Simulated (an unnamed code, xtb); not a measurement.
# Computed against measured: dipole moment

10 molecules with nitrogen; the dipole moment in D, computed less measured. Shapes, held fixed at every level: PBE0-D4/def2-TZVP. No vibrational averaging. Dipoles are compared by magnitude; molecules under 1 D, whose direction can flip, are left out. Programs: unnamed code, xtb 6.7.1, xtb 6.7.1 later snapshot. Measured values: NIST CCCBDB.

Levels: A = GFN0-xTB; B = PBE-D4/def2-TZVPP; C = r2SCAN-D4/def2-TZVPP; D = B3LYP-D4/def2-TZVPP; E = wB97M-V/def2-TZVPP.

| molecule | measured | A | B | C | D | E |
| --- | --- | --- | --- | --- | --- | --- |
| NS (Mononitrogen monosulfide) | 1.81 | +3.90 | +0.02 | -0.01 | +0.08 | +0.11 |
| HNC (hydrogen isocyanide) | 3.05 | +0.52 | +0.09 | +0.09 | +0.03 | +0.02 |
| NH3 (ammonia) | 1.47 | +0.52 | +0.10 | +0.12 | +0.13 | +0.14 |
| CH2N2 (cyanamide) | 4.32 | +2.71 | +0.28 | +0.39 | +0.32 | +0.30 |
| C2H3N (acetonitrile) | 3.92 | +1.76 | +0.02 | +0.13 | +0.08 | +0.08 |
| C3H2N2 (malononitrile) | 3.73 | +2.07 | +0.04 | +0.15 | +0.13 | +0.13 |
| CH5N (methylamine) | 1.31 | +0.41 | -0.06 | -0.03 | -0.01 | 0.00 |
| C2H7N (dimethylamine) | 1.03 | +0.44 | -0.16 | -0.13 | -0.10 | -0.07 |
| C4H5N (pyrrole) | 1.84 | +1.76 | +0.09 | +0.10 | +0.07 | +0.11 |
| C5H9N (pivalonitrile) | 3.95 | +1.85 | +0.09 | +0.20 | +0.16 | +0.15 |

(1) Sum up the errors.

Answers

(1) 
```
               level                    kind  mean error  mean absolute error  worst case
            GFN0-xTB          semi-empirical      +1.594                1.594          NS
   PBE-D4/def2-TZVPP                     GGA      +0.051                0.095       CH2N2
r2SCAN-D4/def2-TZVPP                meta-GGA      +0.101                0.135       CH2N2
 B3LYP-D4/def2-TZVPP           global hybrid      +0.089                0.111       CH2N2
  wB97M-V/def2-TZVPP  range-separated hybrid      +0.097                0.111       CH2N2
```

On this set PBE-D4/def2-TZVPP has the smallest mean absolute error and GFN0-xTB the largest. GFN0-xTB is too high in 10 of 10; PBE-D4/def2-TZVPP is too high in 8 of 10; r2SCAN-D4/def2-TZVPP is too high in 7 of 10; B3LYP-D4/def2-TZVPP is too high in 8 of 10; wB97M-V/def2-TZVPP is too high in 8 of 10. The tabulated value of C4H5N is in doubt (older tables, estimates, or at odds with other calculations) and kept here. Over the 9 molecules whose values aren't doubted the mean absolute errors are A 1.576; B 0.096; C 0.139; D 0.116; E 0.111. The smallest two are near a tie. Open shells run unrestricted. The set is small.

Timing: PBE0-D4/def2-TZVP vibrational analysis in the unnamed code (10 runs, 2 to 15 atoms), 2.4 s to 5.7 min each on 2 to 4 threads, plus one NVIDIA H100 GPU for one of the runs. The times give a sense of scale. Some hosts and some GPUs were shared, so the times are rough. The unnamed code was a development build.
